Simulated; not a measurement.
**AlB3As4 (ordering on zincblende) by several functionals**

All numbers come from a PAW code. All values are calculated for a non-magnetic cell, which may be hypothetical.

The cell is AlB3As4, ordered on the zincblende lattice (R3m) with 8 atoms a cell; cell and atoms were relaxed with r2SCAN. The symmetry is R3m (No. 160, trigonal); a = 3.525 Å, c = 35.322 Å in the conventional setting, 15.84 Å³ an atom. B is surrounded by 4 As at 2.07–2.14 Å; Al is surrounded by 4 As at 2.31–2.47 Å; As is surrounded by 4 B at 2.07–2.14 Å; As is surrounded by 3 B at 2.14 Å and 1 Al at 2.47 Å; As is surrounded by 1 B at 2.07 Å and 3 Al at 2.31 Å.

```yaml
crystal:
  lattice:
    - [1.76249, 1.01757, 11.77407]
    - [-1.76249, 1.01757, 11.77407]
    - [0.00000, -2.03515, 11.77407]
  atoms:
    - { symbol: B, position: [0.99456, 0.99456, 0.99456] }
    - { symbol: B, position: [0.25051, 0.25051, 0.25051] }
    - { symbol: B, position: [0.50631, 0.50631, 0.50631] }
    - { symbol: Al, position: [0.75067, 0.75067, 0.75067] }
    - { symbol: As, position: [0.30923, 0.30923, 0.30923] }
    - { symbol: As, position: [0.56498, 0.56498, 0.56498] }
    - { symbol: As, position: [0.82049, 0.82049, 0.82049] }
    - { symbol: As, position: [0.05325, 0.05325, 0.05325] }
```

Gaps on the r2SCAN cell, each the least over its mesh and the special points:
```csv
level,k mesh,gap (eV),kind,edges,least direct gap (eV),rough cost
PBE+SOC,8×8×8,0.01,indirect,"Γ → (0.281, 0.281, -0.146)",0.74,4 core-minutes
r2SCAN,8×8×8,0.37,indirect,"Γ → (0.281, 0.281, -0.146)",1.13,90 core-seconds
HSE06,6×6×6,0.72,indirect,"Γ → (0.281, 0.281, -0.146)",1.63,25 core-minutes
PBE0,6×6×6,1.40,indirect,"Γ → (0.281, 0.281, -0.146)",2.31,25 core-minutes
```
PBE+SOC: smearing of 0.02 eV; the others have fixed occupations.
Wave cutoffs: 420 eV, 500 eV (r2SCAN).
Points off the special ones are mesh points or PBE's searched band edges, reused at the other levels. PBE's own run along the path (0.17 eV) came before the search for the edges and missed one, so it isn't listed.
Costs come from shared machines and give only the order. The runs had 4 threads of Arm Neoverse V2 (shared host).

The HSE06 gap is indirect, 0.72 eV (Γ to k = (0.281, 0.281, -0.146)), below the direct gap of 1.63 eV at Γ.

Among these functionals the gap stays indirect.

Only the levels marked +SOC include spin-orbit coupling.

Coordinates of k points refer to the reciprocal vectors of the primitive cell of the runs.
